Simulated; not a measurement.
A generator proposed this cell of LiAlH₄.

```
Li Al H
1.0
     4.68030    0.00000    0.00000
    -2.34015    4.05326    0.00000
     0.00000    0.00000    7.58644
Li Al H
2 2 8
Direct
  0.66667 0.33333 0.06134
  0.33333 0.66667 0.56134
  0.66667 0.33333 0.43866
  0.33333 0.66667 0.93866
  0.66667 0.33333 0.20538
  0.50922 0.01843 0.99633
  0.50922 0.49078 0.99633
  0.98157 0.49078 0.99633
  0.01843 0.50922 0.49633
  0.49078 0.50922 0.49633
  0.49078 0.98157 0.49633
  0.33333 0.66667 0.70538
```

Theory: DFT PBE, scalar-relativistic, plane waves, PAW. Plane waves to 420 eV, a k mesh through Γ of 6×6×2 on the computed 12-atom cell and Gaussian smearing (0.10 eV); no spin polarisation.

The zero of energy is the elements' standard structures at the same level (H₂ as a molecule); no fitted shifts are applied.

Question: How far from equilibrium is it?

Answer: The pressure is 16.6 GPa (the mean over three directions, positive in compression), the largest force is 8.59 eV/Å, and the energy is +0.38 eV/atom against the elements. The shortest distance is 1.09 Å.

Question: Is it a good guess?

Answer: A rough one: relaxing gains about 0.51 eV/atom in 13 ionic steps and ends at −0.130 eV/atom on the finer mesh. The symmetry stays P6_3mc (No. 186). The volume per atom grows by 70.9 %, from 12.0 to 20.5 Å³. The shortest distance goes from 1.09 Å (Li–H) to 1.62 Å (Al–H). Conventional cell: a = 5.577 Å, c = 9.131 Å. Li has 4 H at 1.80 Å; Al is surrounded by 4 H at 1.62 Å; H on a site of symmetry 3m has 1 Al at 1.62 Å and 1 Li at 1.80 Å; 1 more site not described.

The last run used a 6×6×4 mesh (in the run's order of axes) for its 12-atom cell and Gaussian smearing of 0.02 eV. With hydrogen, zero-point motion can shift formation energies by some tens of meV/atom. The relaxation can't lower the symmetry of the start, and the grade says only how near the guess is to its own end. A later test with randomly moved atoms led to a structure 7 meV/atom lower, so this end is a saddle point or a shallow minimum.

Wall-clock times with 12 atoms in the input, where recorded: PBE single point, 3.9 s; PBE cell relaxation (2 runs), 42 to 55 s each. They ran on one thread of Arm Neoverse V1. Launch command: `dft run input.yaml --threads 1 --pin off --max-ram 2048MiB --backend cpu --events-out ev --progress --plain --runs-dir out`. Each time covers all that its run computed. The hosts were shared with other jobs. The program was a development build.
